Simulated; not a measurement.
input.yaml

```yaml
crystal:
  lattice:
    - [3.5390101918, 0.0, 0.0]
    - [-1.7695050959, 3.0648727304, 0.0]
    - [0.0, 0.0, 5.5624920705]
  atoms:
    - { symbol: Tl, position: [0.3333333333, 0.6666666667, 0.25] }
    - { symbol: Tl, position: [0.6666666667, 0.3333333333, 0.75] }
hamiltonian:
  xc: r2scan
  pseudopotentials:
    kind: paw
    paw:
      Tl: "pseudopotentials/Tl.paw"
basis:
  ecutwfc: 500
  fft_grid_basis: typed
kpoints:
  mp_grid: { grid: [10, 10, 6], shift: [0, 0, 0] }
magnetization:
  spin_polarized: false
scf:
  occupations: { method: fermi_dirac, width: 0.6 }
  lower_state_search: "off"
output:
  stress: true
```

and its output:

```
band count auto-derived: 21 (N_el = 26.0; filled up to band 13; 17 by the electrons, moments and atoms)
Engine: dft, aarch64-unknown-linux-gnu
Pseudopotentials: kind: paw
Pseudopotential: Tl, paw, valence charge 13, recommended cutoff 500 eV (meta_gga) 
Functional definition: r2SCAN
  parameter k0 = 0.174
  parameter k1 = 0.065
  parameter a1 = 4.9479
  exchange = r2scan_x(k0 = k0, k1 = k1, a1 = a1)
  correlation = r2scan_c
Crystal: 2 atoms, lattice volume = 60.334 Å³
Basis set: ecut = 500 eV, 1509 PW (Γ), exchange–correlation on 108×108×180 points (64 copies of the dense FFT grid, shifted against one another)
Bands: 21, of which v1, the nominal top of the filled ones, is band 13 counted from 1 (12 counted from 0)
Symmetry: 24 space group operations
Space group: P63/mmc (ITA 194), of the structure as read, at distance tolerance 3.9e-5 Å
k-points: 56 of 600
Non-local potential: Tl, projectors of the file, l = 0: 2, l = 1: 2, l = 2: 2, l = 3: 1
PAW form: soft (Blöchl's): semilocal exchange-correlation on the pseudo side does not see the compensation charge
PAW frozen core: Tl, regenerated for the run's functional (the file was generated under x = pbe(κ = 0.804, μ = 0.2195149727645171), c = pbe(β = 0.06672455060314922))
PAW one-centre angular grid: Tl, 590 points (default); XC on 160 Gauss nodes
Initial density: superposition of atomic densities (neutral atoms: chi_scale 0, normalization atom), corrected by the library's trained network
Initial wavefunctions: pseudopotential atomic-orbital guess
Functional: x = r2scan, c = r2scan; τ floored in thin density (d = 2e-4 eV/Å³)
SCF iter   1: F=-22917.723113 eV  HF=-22917.748026 eV  |F-HF|=2.49e-2  |Δ(HF+E_count)|=         —  Δρ=8.05e-3  dr2=3.62e-2  dr2_τ=1.21e-2  ethr=1.77e-3  ⟨swp⟩=5.7  Hψ=5783  notcnv=0
SCF iter   2: F=-22917.735368 eV  HF=-22917.740137 eV  |F-HF|=4.77e-3  |Δ(HF+E_count)|=   7.89e-3  Δρ=3.34e-3  dr2=7.48e-3  dr2_τ=5.23e-4  ethr=1.39e-4  ⟨swp⟩=2.6  Hψ=2633  notcnv=0
SCF iter   3: F=-22917.738759 eV  HF=-22917.738536 eV  |F-HF|=2.23e-4  |Δ(HF+E_count)|=   1.60e-3  Δρ=6.52e-4  dr2=3.15e-4  dr2_τ=8.29e-6  ethr=2.88e-5  ⟨swp⟩=2.0  Hψ=2034  notcnv=0
SCF iter   4: F=-22917.738838 eV  HF=-22917.738817 eV  |F-HF|=2.07e-5  |Δ(HF+E_count)|=   2.81e-4  Δρ=2.01e-4  dr2=3.20e-5  dr2_τ=5.13e-7  ethr=1.21e-6  ⟨swp⟩=2.4  Hψ=2137  notcnv=0
SCF iter   5: F=-22917.738849 eV  HF=-22917.738848 eV  |F-HF|=1.06e-6  |Δ(HF+E_count)|=   3.08e-5  Δρ=3.85e-5  dr2=8.52e-7  dr2_τ=3.85e-8  ethr=1.23e-7  ⟨swp⟩=2.0  Hψ=1926  notcnv=0
SCF iter   6: F=-22917.738849 eV  HF=-22917.738849 eV  |F-HF|=1.37e-7  |Δ(HF+E_count)|=   1.31e-6  Δρ=1.47e-5  dr2=1.80e-7  dr2_τ=4.76e-9  ethr=3.85e-10  ⟨swp⟩=4.0  Hψ=3788  notcnv=0
SCF iter   7: F=-22917.738849 eV  HF=-22917.738849 eV  |F-HF|=1.56e-8  |Δ(HF+E_count)|=   1.61e-7  Δρ=4.49e-6  dr2=1.98e-8  dr2_τ=3.29e-10  ethr=3.85e-10  ⟨swp⟩=4.0  Hψ=3644  notcnv=0
SCF 1 converged in 7 iterations: F = -22917.738849 eV  dr2 = 1.98e-8
SCF converged after 7 iterations
Free energy (F): -22917.738849 eV
Harris-Foulkes:  -22917.738849 eV  (|F-HF|=1.56e-8)
Internal energy: -22916.619691 eV  (E = F + TS)
E sigma→0 (E₀):  -22917.179270 eV
Entropy (-TS):   -1.119158 eV (-559.579 meV/atom)
Fermi energy:    9.695914 eV
--- Per-component energies (eV) ---
  E_band       = -14.900654
  E_kinetic    = 668.955896
  E_local      = -1818.611031  (includes V_loc(G=0)·N_el)
  E_nonlocal   = 634.680143
  E_hartree    = 673.901030
  E_xc         = -437.150965
  E_vxc        = -313.280136  (∫ρ·V_xc dr)
  E_paw        = -20383.168042  (= ΣΔE_a)
  E_vpaw       = -558.574149  (= ΣTr[D̂ρ^β])
  E_aug_tail   = 0.000035  (compensation charges beyond the density's cutoff)
  E_vtau       = 24.125684  (kinetic-family band-sum trace: ∫τ·v_τ [+ j·A + Jᵃ·Aᵃ] dr)
  E_ewald      = -2257.306280
  E_core_change = 2.079522  (= ΣΔE_core)
  E_smearing   = -1.119158  (= −TS)
  E_closure    = -0.000000  (closes the sum)
  Σ components = -22917.738849   (vs F -22917.738849, Δ=0.00e0)
--- Stress (GPa, compression-positive) ---
        1.280866      -0.000000       0.000000
        0.000000       1.280866       0.000000
        0.000000       0.000000       1.867093
  P = ⅓ Tr σ = 1.4763 GPa (14.763 kbar)
```

Launched by

```sh
dft run input.yaml --threads 2 --pin off --max-ram 5120MiB --backend cpu --events-out ev --progress --plain --runs-dir out
```

On 2 threads of Arm Neoverse V2 (shared host) this took about 4.8 s of wall time and 9.3 s of CPU time, with 0.5 GiB at the peak.
